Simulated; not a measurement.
Level of theory: DFT PBE, scalar-relativistic, plane waves, PAW. All cells share a 420 eV cutoff and Γ-centred k meshes spaced about 0.3 Å⁻¹ or finer (0.25 for metals, 2π included). No spin polarisation.

Temperature and zero-point effects are left out.

Compare these two cells of AlMoW₃, each relaxed at this level.

A.

```cif
data_structure
_symmetry_space_group_name_H-M 'P4/mmm'
_symmetry_Int_Tables_number 123
_cell_length_a 3.3858
_cell_length_b 3.3858
_cell_length_c 7.8290
_cell_angle_alpha 90.000
_cell_angle_beta 90.000
_cell_angle_gamma 90.000
_cell_volume 89.75
loop_
_atom_site_label
_atom_site_type_symbol
_atom_site_symmetry_multiplicity
_atom_site_Wyckoff_symbol
_atom_site_fract_x
_atom_site_fract_y
_atom_site_fract_z
_atom_site_occupancy
Al1 Al 1 a 0.00000 0.00000 0.00000 1
Mo1 Mo 1 b 0.00000 0.00000 0.50000 1
W1 W 1 c 0.50000 0.50000 0.00000 1
W2 W 2 h 0.50000 0.50000 0.31808 1
```

B.

```cif
data_structure
_symmetry_space_group_name_H-M 'P4mm'
_symmetry_Int_Tables_number 99
_cell_length_a 3.8035
_cell_length_b 3.8035
_cell_length_c 6.3594
_cell_angle_alpha 90.000
_cell_angle_beta 90.000
_cell_angle_gamma 90.000
_cell_volume 92.00
loop_
_atom_site_label
_atom_site_type_symbol
_atom_site_symmetry_multiplicity
_atom_site_Wyckoff_symbol
_atom_site_fract_x
_atom_site_fract_y
_atom_site_fract_z
_atom_site_occupancy
Al1 Al 1 b 0.50000 0.50000 0.81972 1
Mo1 Mo 1 a 0.00000 0.00000 0.74001 1
W1 W 2 c 0.00000 0.50000 0.43146 1
W2 W 1 a 0.00000 0.00000 0.13904 1
```

Question: Which form is favoured at zero pressure, and by what margin per atom?

Answer: B is lower, by 189 meV/atom. A has space group P4/mmm (No. 123), 17.9 Å³/atom and no gap on its mesh; B has space group P4mm (No. 99), 18.4 Å³/atom and no gap. Counting all near atoms (those within 1.25 times the shortest distance at each site; a plus sign parts nearer from farther groups; a slash parts the counts of unlike sites), A has Al 4, Mo 8+4, W 1+5/6 and B has Al 4+8, Mo 9, W 5/8+2. Even the lower one lies +0.88 eV/atom against the reference forms of the elements (uncorrected), so neither is stable at this level. Both come from trial cells of a structure search, whose lowest cell (I4mm, 15.8 Å³/atom) lies 0.82 eV/atom below the lower of the two.

Spin–orbit coupling, which can matter for W, is left out. Trial moments fell under 0.15 μB along the way in P4/mmm and P4mm; another start might hold them. Cells relaxed within their symmetry can be saddle points. Some types were kept out of the candidates beforehand, so the set may lack a known form.

Wall time of the runs with 5 atoms in the input, where recorded: PBE single point (2 runs), 25 to 42 s each; PBE cell relaxation (3 runs), 77 s to 11 min each. They ran on one thread of Arm Neoverse N1. Launch command: `dft run input.yaml --threads 1 --pin off --max-ram 2560MiB --backend cpu --events-out ev --progress --plain --runs-dir out`. Each time covers all that its run computed. The hosts were shared with other jobs. The program was a development build.
